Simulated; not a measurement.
The calculation used an electronic-structure code, DFT PBE, scalar-relativistic, plane waves, PAW. All cells share a 420 eV cutoff and Γ-centred k meshes spaced at most about 0.3 Å⁻¹ (about 0.25 or finer for metals, 2π included). No spin polarisation.

All energies are static (0 K, no zero-point motion).

Two relaxed structures of As2S:

A.

```yaml
crystal:
  lattice:
    - [3.87060, 0.00000, 0.00000]
    - [0.00000, 8.35244, 0.00000]
    - [-1.75847, 0.00000, 4.78344]
  atoms:
    - { symbol: As, position: [0.01885, 0.70599, 0.53524] }
    - { symbol: As, position: [0.98115, 0.20599, 0.46475] }
    - { symbol: As, position: [0.57097, 0.03535, 0.65219] }
    - { symbol: As, position: [0.42903, 0.53535, 0.34781] }
    - { symbol: S, position: [0.25699, 0.50870, 0.87546] }
    - { symbol: S, position: [0.74301, 0.00870, 0.12454] }
```

B.

```yaml
crystal:
  lattice:
    - [3.87262, 0.00000, 0.00000]
    - [0.00000, 3.87262, 0.00000]
    - [0.00000, 0.00000, 4.21986]
  atoms:
    - { symbol: As, position: [0.00000, 0.50000, 0.50000] }
    - { symbol: As, position: [0.50000, 0.00000, 0.50000] }
    - { symbol: S, position: [0.00000, 0.00000, 0.00000] }
```

Question: Which is lower in energy, and by how much?

Answer: A is lower, by 0.36 eV/atom. A has space group P2_1 (No. 4), 25.8 Å³/atom and a gap of 0.06 eV on its mesh; B has space group P4/mmm (No. 123), 21.1 Å³/atom and no gap. Counting S atoms around As (those within 1.25 times the shortest such distance or 1.15 times the sum of covalent radii; the shortest distance is added where it is long for a bond), A has As 1 and B has As 4 from 2.9 Å. A holds As–As chains (shortest 2.55 Å); in B the shortest As–As distance is 2.74 Å, near bonding range too. Even the lower one lies +0.07 eV/atom against the reference forms of the elements (uncorrected), so neither is stable at this level. In A, As on its first site is surrounded by 1 S at 2.34 Å and 2 As at 2.55–2.58 Å; As on its second site has 1 S at 2.28 Å and 2 As at 2.55–2.58 Å; S has 2 As at 2.28–2.34 Å. In B, around As lie 4 As at 2.74 Å and 4 S at 2.86 Å; S has 8 As at 2.86 Å. Origin: A, invented, then shaken at random and relaxed again; B, invented. Shaken at random and relaxed again, B falls into A, 0.36 eV/atom lower, so it is a saddle point or a shallow minimum.

No dispersion correction is applied, so the spacing and binding between layers, chains or molecules are poorly described (P2_1), and this can change margins and order among such cells. Cells without such a test can be saddle points.
